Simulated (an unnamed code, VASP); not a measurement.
# Ga2SeS (Ga2SSe, 2 layers, AB): VASP beside the unnamed code, part 2 of 2

Wanted: the spread between two codes on one cell, functional and k mesh. Of the first pair: The structure shown is the start of the unnamed-code relaxation below; VASP solves that cell, so the two are compared at the walk's first step.

VASP 6.6.1 and the unnamed code.

So far: The structure; the unnamed code: relaxation, PBE with D3(BJ).

### 3. VASP: single point, PBE with D3(BJ), start cell, pair 1

Level of this step: PBE with D3(BJ); plane waves and PAW (Se, Ga_d, S) (VASP).

The same cell, functional, mesh and smearing now go to VASP, with its own data sets.

Lines of VASP's logs that name or quote its potential files are left out.

Contents of INCAR:

```
SYSTEM = Ga2SeS
PREC = Accurate
ENCUT = 400
EDIFF = 1E-06
NELM = 120
ISMEAR = -1
SIGMA = 0.05
LREAL = .FALSE.
ALGO = Normal
GGA = PE
IVDW = 12
NBANDS = 47
LORBIT = 11
LWAVE = .FALSE.
LCHARG = .FALSE.
ISIF = 2
LDIPOL = .TRUE.
IDIPOL = 3
DIPOL = 0.5 0.5 0.502
LVHAR = .TRUE.
LASPH = .TRUE.
GGA_COMPAT = .FALSE.
EFERMI = MIDGAP
NELMDL = -8
KPAR = 2
```

Contents of POSCAR:

```
Ga2SeS
1.0
    3.7050000000      0.0000000000      0.0000000000
   -1.8525000000      3.2086240000      0.0000000000
    0.0000000000      0.0000000000     55.0093510000
Se Ga S
2 4 2
Direct
    0.3333333853      0.6666667706      0.3908426406
    0.6666667186      0.3333334373      0.5277225503
    0.0000000520      0.0000001039      0.4125570942
    0.0000000520      0.0000001039      0.4569131892
    0.3333333853      0.6666667706      0.5494370039
    0.3333333853      0.6666667706      0.5937930989
    0.3333333853      0.6666667706      0.4722774315
    0.6666667186      0.3333334373      0.6091573594
```

Contents of KPOINTS:

```
Automatic mesh
0
Gamma
9 9 1
0 0 0
```

The projector-augmented-wave data sets are Se, Ga_d and S (PBE family, release 64).

Started as:

```console
> mpirun -np 2 vasp_std
```

Numbers of over 12 decimals in the logs are rounded to 6 here.

What it wrote:

```text
[banner, memory and clock lines left out]
running    2 mpi-ranks, on    1 nodes
 distrk:  each k-point on    1 cores,    2 groups
 distr:  one band on    1 cores,    1 groups

 POSCAR found type information on POSCAR SeGaS
 POSCAR found :  3 types and       8 ions
 LDA part: xc-table for (Slater+PW92), standard interpolation
|                                                                             |
|           W    W    AA    RRRRR   N    N  II  N    N   GGGG   !!!           |
|           W    W   A  A   R    R  NN   N  II  NN   N  G    G  !!!           |
|           W    W  A    A  R    R  N N  N  II  N N  N  G       !!!           |
|           W WW W  AAAAAA  RRRRR   N  N N  II  N  N N  G  GGG   !            |
|           WW  WW  A    A  R   R   N   NN  II  N   NN  G    G                |
|           W    W  A    A  R    R  N    N  II  N    N   GGGG   !!!           |
|                                                                             |
|     One of the lattice vectors is very long (>50 A), but AMIN is rather     |
|     large. This can spoil convergence since charge sloshing might occur     |
|     along the long lattice vector. If problems with convergence are         |
|     observed, try to decrease AMIN to a smaller value (e.g. 0.01).          |
|     Note: This warning only applies if the self-consistency cycle is        |
|     used.                                                                   |
|                                                                             |

 POSCAR, INCAR and KPOINTS ok, starting setup
 FFT: planning ... GRIDC
 FFT: planning ... GRID_SOFT
 FFT: planning ... GRID
 WAVECAR not read
 entering main loop
       N       E                     dE             d eps       ncg     rms          rms(c)
DAV:   1     0.534564717564E+03    0.53456E+03   -0.29317E+04  1400   0.123E+03
DAV:   2     0.414608827668E+02   -0.49310E+03   -0.48199E+03  1475   0.300E+02
DAV:   3    -0.283626312267E+02   -0.69824E+02   -0.68502E+02  1523   0.116E+02
DAV:   4    -0.321076554367E+02   -0.37450E+01   -0.37230E+01  1484   0.302E+01
DAV:   5    -0.322026308301E+02   -0.94975E-01   -0.94875E-01  1667   0.467E+00
DAV:   6    -0.322045338607E+02   -0.19030E-02   -0.19027E-02  1620   0.652E-01
DAV:   7    -0.322045927540E+02   -0.58893E-04   -0.58891E-04  1675   0.119E-01
DAV:   8    -0.322045942495E+02   -0.14954E-05   -0.14954E-05  1555   0.173E-02    0.106E+01
DAV:   9    -0.314297947495E+02    0.77480E+00   -0.12427E+00  1617   0.223E+01    0.690E+00
DAV:  10    -0.313681586017E+02    0.61636E-01   -0.15940E+00  1355   0.871E+00    0.122E+00
DAV:  11    -0.313464900008E+02    0.21669E-01   -0.39901E-01  1450   0.750E+00    0.119E+00
DAV:  12    -0.313504907439E+02   -0.40007E-02   -0.45038E-02  1427   0.136E+00    0.381E-01
DAV:  13    -0.313483587507E+02    0.21320E-02   -0.75354E-03  1513   0.113E+00    0.407E-01
DAV:  14    -0.313485068896E+02   -0.14814E-03   -0.57089E-03  1361   0.634E-01    0.987E-02
[...]
DAV:  22    -0.313489483321E+02   -0.45940E-04   -0.16375E-06   943   0.522E-03    0.234E-03
DAV:  23    -0.313489779426E+02   -0.29610E-04   -0.11478E-06   934   0.513E-03    0.107E-03
DAV:  24    -0.313489877133E+02   -0.97707E-05   -0.16872E-07   906   0.281E-03    0.530E-04
DAV:  25    -0.313489972479E+02   -0.95346E-05   -0.10335E-07   837   0.153E-03    0.562E-04
DAV:  26    -0.313490045318E+02   -0.72840E-05   -0.99937E-08   831   0.127E-03    0.541E-04
DAV:  27    -0.313490069120E+02   -0.23802E-05   -0.22638E-08   774   0.918E-04    0.250E-04
DAV:  28    -0.313490090409E+02   -0.21289E-05   -0.44954E-08   807   0.624E-04    0.173E-04
DAV:  29    -0.313490095378E+02   -0.49684E-06   -0.65001E-09   732   0.384E-04
   1 F= -.33377353E+02 E0= -.33377353E+02  d E =-.780643E-06
```

OUTCAR, selected parts (step 3):

```text
ion  position               nearest neighbor table
   1  0.333  0.667  0.391-   3 2.45   3 2.45   3 2.45
   2  0.667  0.333  0.528-   5 2.45   5 2.45   5 2.45
   3  0.000  0.000  0.413-   4 2.44   1 2.45   1 2.45   1 2.45
   4  0.000  0.000  0.457-   7 2.30   7 2.30   7 2.30   3 2.44
   5  0.333  0.667  0.549-   6 2.44   2 2.45   2 2.45   2 2.45
   6  0.333  0.667  0.594-   8 2.30   8 2.30   8 2.30   5 2.44
   7  0.333  0.667  0.472-   4 2.30   4 2.30   4 2.30
   8  0.667  0.333  0.609-   6 2.30   6 2.30   6 2.30

  LATTYP: Found a hexagonal cell.
 ALAT       =     3.7050000000
 C/A-ratio  =    14.8473282051

 Subroutine GETGRP returns: Found  6 space group operations
 (whereof  6 operations were pure point group operations)

The static configuration has the point symmetry C_3v.

 Found     12 irreducible k-points:

   k-points           NKPTS =     12   k-points in BZ     NKDIM =     12   number of bands    NBANDS=     47

   dimension x,y,z NGX =    24 NGY =   24 NGZ =  360
   dimension x,y,z NGXF=    48 NGYF=   48 NGZF=  720

   ENCUT  =  400.0 eV  29.40 Ry    5.42 a.u.   6.04  6.04 89.71*2*pi/ulx,y,z

   NELECT =      76.0000    total number of electrons

 k-points in reciprocal lattice and weights: Automatic mesh
   0.00000000  0.00000000  0.00000000       0.012
   0.11111111  0.00000000  0.00000000       0.074
   0.22222222  0.00000000  0.00000000       0.074
   0.33333333  0.00000000  0.00000000       0.074
   0.44444444  0.00000000  0.00000000       0.074
   0.11111111  0.11111111  0.00000000       0.074
   0.22222222  0.11111111  0.00000000       0.148
   0.33333333  0.11111111  0.00000000       0.148
   0.44444444  0.11111111  0.00000000       0.074
   0.22222222  0.22222222  0.00000000       0.074
   0.33333333  0.22222222  0.00000000       0.148
   0.33333333  0.33333333  0.00000000       0.025

 dipolmoment           0.000000      0.000000     -0.034195 electrons x Angstroem

 average (electrostatic) potential at core
       1 -60.6250       2 -60.8984       3 -72.7054       4 -73.3231       5 -72.9608
       6 -73.5507       7 -94.6608       8 -94.8687

 E-fermi :  -2.1910

 k-point     1 :       0.0000    0.0000    0.0000
  band No.  band energies     occupation
    ...
     34      -3.6511      2.00000
     35      -3.6511      2.00000
     36      -3.3663      2.00000
     37      -3.3663      2.00000
     38      -2.9546      2.00000
     39      -1.6506      0.00004
     40      -1.3475      0.00000
     41      -0.1908      0.00000
     42       0.1013      0.00000
     43       1.1349      0.00000
    ...

 k-point     2 :       0.1111    0.0000    0.0000
  band No.  band energies     occupation
    ...
     34      -4.2885      2.00000
     35      -3.8542      2.00000
     36      -3.5717      2.00000
     37      -3.4441      2.00000
     38      -2.8188      1.99999
     39      -1.0371      0.00000
     40      -0.7874      0.00000
     41       0.3448      0.00000
     42       0.6010      0.00000
     43       0.9117      0.00000
    ...

 k-point     3 :       0.2222    0.0000    0.0000
  band No.  band energies     occupation
    ...
     34      -5.1226      2.00000
     35      -4.2955      2.00000
     36      -4.0162      2.00000
     37      -3.4260      2.00000
     38      -3.0502      2.00000
     39      -0.7946      0.00000
     40      -0.5005      0.00000
     41      -0.0191      0.00000
     42       0.2308      0.00000
     43       1.6226      0.00000
    ...

 Edisp (eV)   -2.02834

  Total       2.42300     2.42300     3.11128     0.00000     0.00000     0.00000
  in kB       5.93637     5.93637     7.62266     0.00000     0.00000     0.00000
  external pressure =        6.50 kB  Pullay stress =        0.00 kB

  energy-cutoff  :      400.00
  volume of cell :      653.95
      direct lattice vectors                 reciprocal lattice vectors
     3.705000000  0.000000000  0.000000000     0.269905533  0.155830038  0.000000000
    -1.852500000  3.208624000  0.000000000     0.000000000  0.311660076  0.000000000
     0.000000000  0.000000000 55.009351000     0.000000000  0.000000000  0.018178727

 POSITION                                       TOTAL-FORCE (eV/Angst)
 -----------------------------------------------------------------------------------
      0.00000      2.13908     21.50000         0.000000      0.000000     -0.159076
      1.85250      1.06954     29.02968        -0.000000     -0.000000     -0.107707
      0.00000      0.00000     22.69450         0.000000      0.000000      0.041576
      0.00000      0.00000     25.13450         0.000000      0.000000     -1.239167
      0.00000      2.13908     30.22417         0.000000      0.000000      0.013264
      0.00000      2.13908     32.66417         0.000000      0.000000     -1.255581
      0.00000      2.13908     25.97967        -0.000000      0.000000      1.326286
      1.85250      1.06954     33.50935         0.000000     -0.000000      1.380404
 -----------------------------------------------------------------------------------
    total drift:                                0.000003     -0.000947     -0.000332

  FREE ENERGIE OF THE ION-ELECTRON SYSTEM (eV)
  ---------------------------------------------------
  free  energy   TOTEN  =       -33.3773529188 eV

  energy  without entropy=      -33.3773521381  energy(sigma->0) =      -33.37735253

 vacuum level on the upper side and lower side of the slab         2.241         2.761

 total charge
# of ion       s       p       d       tot
------------------------------------------
    1        1.469   2.370   0.032   3.870
    2        1.470   2.370   0.033   3.874
    3        0.900   0.766   9.997  11.663
    4        0.878   0.788  10.026  11.692
    5        0.901   0.766   9.996  11.664
    6        0.878   0.785  10.027  11.690
    7        1.335   2.419   0.000   3.755
    8        1.334   2.421   0.000   3.755
--------------------------------------------------
tot          9.165  12.685  40.112  61.963

[... 3 further parts left out ...]
```

### 4. Side by side

Known differences besides the potentials themselves: the unnamed code cuts the interaction across the vacuum, VASP repeats the sheet with a dipole correction (LDIPOL); the data sets hold 96 valence electrons in the unnamed code (on its default PAW (the set named soft_2) files) and 76 in VASP; the cutoff is 420 eV in the unnamed code and 400 eV in VASP. Total energies have different zeros and are not compared.

Forces (eV/Å; atoms numbered as in POSCAR):

```csv
atom,"unnamed code x, y, z","VASP x, y, z"
Se1,"0.000, 0.000, -0.129","0.000, 0.000, -0.159"
Se2,"0.000, 0.000, -0.077","0.000, 0.000, -0.108"
Ga3,"0.000, 0.000, 0.016","0.000, 0.000, 0.042"
Ga4,"0.000, 0.000, -1.224","0.000, 0.000, -1.239"
Ga5,"0.000, 0.000, -0.014","0.000, 0.000, 0.013"
Ga6,"0.000, 0.000, -1.241","0.000, 0.000, -1.256"
S7,"0.000, 0.000, 1.308","0.000, 0.000, 1.326"
S8,"0.000, 0.000, 1.362","0.000, 0.000, 1.380"
```

The forces differ by 13 meV/Å r.m.s., which is 2.5 % of the r.m.s. force of 0.533 eV/Å (both taken over all components). Where the cell holds vacuum, a pressure given here is an average over it and none of the material.

### 5. The unnamed code: relaxation, PBE with D3(BJ)

This run makes the geometry at which the two programs are then compared.

The structure compared here is the end of the unnamed-code relaxation.

This is the run of step 2 again, met here at its other cell.

### 6. VASP: single point, PBE with D3(BJ), relaxed cell, pair 2

The same cell, functional, mesh and smearing now go to VASP, with its own data sets.

INCAR is that of step 3.

Contents of POSCAR:

```
Ga2SeS
1.0
    3.6813773339      0.0000000000      0.0000000000
   -1.8406886670      3.1881662921      0.0000000000
    0.0000000000      0.0000000000     55.0093505950
Se Ga S
2 4 2
Direct
    0.3333333333      0.6666666667      0.3869836507
    0.6666666666      0.3333333334      0.5289245601
    1.0000000000      0.0000000000      0.4091870802
    1.0000000000      0.0000000000      0.4536625111
    0.3333333333      0.6666666667      0.5510776671
    0.3333333333      0.6666666667      0.5955629213
    0.3333333333      0.6666666667      0.4726690109
    0.6666666666      0.3333333334      0.6146329959
```

KPOINTS is that of step 3.

Started as:

```console
> mpirun -np 2 vasp_std
```

What it wrote:

```text
[banner, memory and clock lines left out]
running    2 mpi-ranks, on    1 nodes
[...]
LDA part: xc-table for (Slater+PW92), standard interpolation
 [... a notice as in an earlier step ...]

 POSCAR, INCAR and KPOINTS ok, starting setup
[...]
entering main loop
       N       E                     dE             d eps       ncg     rms          rms(c)
DAV:   1     0.523168499502E+03    0.52317E+03   -0.29415E+04  1416   0.122E+03
DAV:   2     0.390410863600E+02   -0.48413E+03   -0.47289E+03  1513   0.297E+02
DAV:   3    -0.284543892287E+02   -0.67495E+02   -0.66818E+02  1490   0.116E+02
DAV:   4    -0.323348540081E+02   -0.38805E+01   -0.38602E+01  1477   0.310E+01
[...]
DAV:  26    -0.316675968272E+02   -0.54598E-05   -0.94245E-08   844   0.236E-03    0.458E-04
DAV:  27    -0.316675983770E+02   -0.15498E-05   -0.27426E-08   889   0.177E-03    0.301E-04
DAV:  28    -0.316675993161E+02   -0.93908E-06   -0.12689E-08   797   0.176E-03
   1 F= -.33658628E+02 E0= -.33658628E+02  d E =-.602066E-08
```

From OUTCAR (step 6):

```text
 Edisp (eV)   -1.99103

  Total      -0.10867    -0.10867    -0.11279     0.00000     0.00000     0.00000
  in kB      -0.26967    -0.26967    -0.27989     0.00000     0.00000     0.00000
  external pressure =       -0.27 kB  Pullay stress =        0.00 kB

 POSITION                                       TOTAL-FORCE (eV/Angst)
 -----------------------------------------------------------------------------------
     -0.00000      2.12544     21.28772        -0.000000      0.000000     -0.028116
      1.84069      1.06272     29.09580        -0.000000      0.000000     -0.022651
      0.00000      0.00000     22.50912        -0.000000     -0.000000      0.024405
      0.00000      0.00000     24.95568        -0.000000      0.000000     -0.012103
     -0.00000      2.12544     30.31442         0.000000      0.000000      0.023438
     -0.00000      2.12544     32.76153        -0.000000     -0.000000     -0.013406
     -0.00000      2.12544     26.00122         0.000000      0.000000      0.011379
      1.84069      1.06272     33.81056        -0.000000      0.000000      0.017054
 -----------------------------------------------------------------------------------
    total drift:                                0.000001     -0.000000     -0.001438

  FREE ENERGIE OF THE ION-ELECTRON SYSTEM (eV)
  ---------------------------------------------------
  free  energy   TOTEN  =       -33.6586277013 eV

  energy  without entropy=      -33.6586276953  energy(sigma->0) =      -33.65862770

[... 1 part as in an earlier step ...]

[... 2 further parts left out ...]
[key lines of the parts left out:]
E-fermi :  -2.2257
```

### 7. Comparison

What differs besides the data sets and the points named for the pairs above, as far as they apply: the data sets hold 96 valence electrons in the unnamed code (on its default PAW (the set named soft_2) files) and 76 in VASP. Total energies have different zeros and are not compared.

Compared:

```csv
quantity,unnamed code,VASP,difference
gap on the k mesh (eV),1.703,1.709,-0.006
```

The largest component of a force difference here is 29 meV/Å. A gap on the mesh is an upper bound, since the band edges may lie between its points. Where the cell holds vacuum, a pressure given here is an average over it and none of the material.

### 8. Results

```yaml
r_m_s_force_difference_single_point_pbe_with_d3_bj_start_cell_pair_1: 2.5 % of the r.m.s. force
difference_in_gap_on_the_k_mesh_single_point_pbe_with_d3_bj_relaxed_cell_pair_2: -0.0064 eV
r_m_s_force_difference_single_point_pbe_with_d3_bj_relaxed_cell_pair_2: 12 meV/Å
```

**Reading.** The r.m.s. force difference is 12 meV/Å (single point, PBE with D3(BJ), relaxed cell, pair 2), at about the 12 meV/Å picked in this series as the mark of a large difference. The data sets hold unlike numbers of valence electrons (96 in the unnamed code and 76 in VASP), so part of the differences may come from the potentials. Such differences can come from data sets, numerical settings and the points named under the comparisons, not from the functional's error against experiment.

[Lines on the potential files, build, host, timing and source positions are cut from VASP's logs without a mark.]

[Logs are printed without paths, hosts, clocks, repeated set-up lines and the standing remarks that a program may print on its own settings, such as how far it seeks lower states.]

[Hosts, paths, dates, database ids (printed as entryN), source tags and the programs' standing remarks are cut or masked in the printed files.]

[VASP runs that did not converge can be left out without a line of their own.]
